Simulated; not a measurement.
Method: DFT PBE, scalar-relativistic, plane waves, PAW. Settings: cutoff 420 eV, Γ-centred meshes spaced at most about 0.3 Å⁻¹, and about 0.25 Å⁻¹ or finer for metals (2π included), Gaussian smearing. No spin polarisation.

Each guess is relaxed in cell and atoms at zero pressure, on a coarse mesh first where it starts far from rest and then on a converged one. The steps can't lower the symmetry of the start, but it can rise. Energies are static (0 K, no zero-point motion).

Two unrelaxed guesses for Si2Bi2Te:

A.

```
CELL_PARAMETERS angstrom
4.24130 0.00000 0.00000
-2.12065 3.67307 0.00000
0.00000 0.00000 8.64374
ATOMIC_POSITIONS crystal
Si 0.00000 0.00000 0.91415
Si 0.00000 0.00000 0.69665
Bi 0.33333 0.66667 0.45906
Bi 0.66667 0.33333 0.45906
Te 0.00000 0.00000 0.33875
```

B.

```
CELL_PARAMETERS angstrom
4.20197 0.00000 0.00000
-2.10098 3.63901 0.00000
0.00000 0.00000 7.32150
ATOMIC_POSITIONS crystal
Si 0.66667 0.33333 0.37095
Si 0.33333 0.66667 0.62905
Bi 0.66667 0.33333 0.71658
Bi 0.33333 0.66667 0.28342
Te 0.00000 0.00000 0.00000
```

Problem. Which guess leads to the lower structure, and by how much?

Solution. B ends lower, by 0.42 eV/atom. A: P6mm at 26.9 Å³/atom → P6mm at 39.6 Å³/atom; B: P-3m1 at 22.4 Å³/atom → P-3m1 at 26.6 Å³/atom. Counting Si or Te atoms around Bi (for each partner element, those within 1.25 times its shortest distance or 1.15 times the sum of covalent radii, where it is the nearest in units of that sum or under 1.3; the shortest distance is added where it exceeds 1.18 times the sum of covalent radii), the end of A has Bi 6 from 3.3 Å and the end of B has Bi 7. The end of A holds Si–Si pairs (shortest 2.37 Å); the end of B holds Si–Si nets (shortest 2.45 Å). End of A. Conventional cell: a = 5.402 Å, c = 7.832 Å. Si on its first site is surrounded by 1 Si at 2.37 Å, 1 Te at 2.37 Å and 6 Bi at 3.43 Å; Bi has 3 Bi at 3.12 Å and 6 Si at 3.26–3.43 Å; Te is surrounded by 1 Si at 2.37 Å and 1 Si at 3.09 Å; 1 more site not described. End of B. Conventional cell: a = 3.890 Å, c = 10.146 Å. Around Si lie 3 Si at 2.45 Å and 4 Bi at 3.21–3.28 Å; Bi has 3 Te at 3.20 Å, 4 Si at 3.21–3.28 Å and 6 Bi at 3.89 Å; Te has 6 Bi at 3.20 Å and 6 Te at 3.89 Å.

Ends held by symmetry can be saddle points. Even the lowest of the cells shown lies +0.23 eV/atom against the elements. These runs have no spin–orbit coupling, which can matter for Bi and Te. Some types were kept out of the candidates beforehand, so the set may lack a known form.
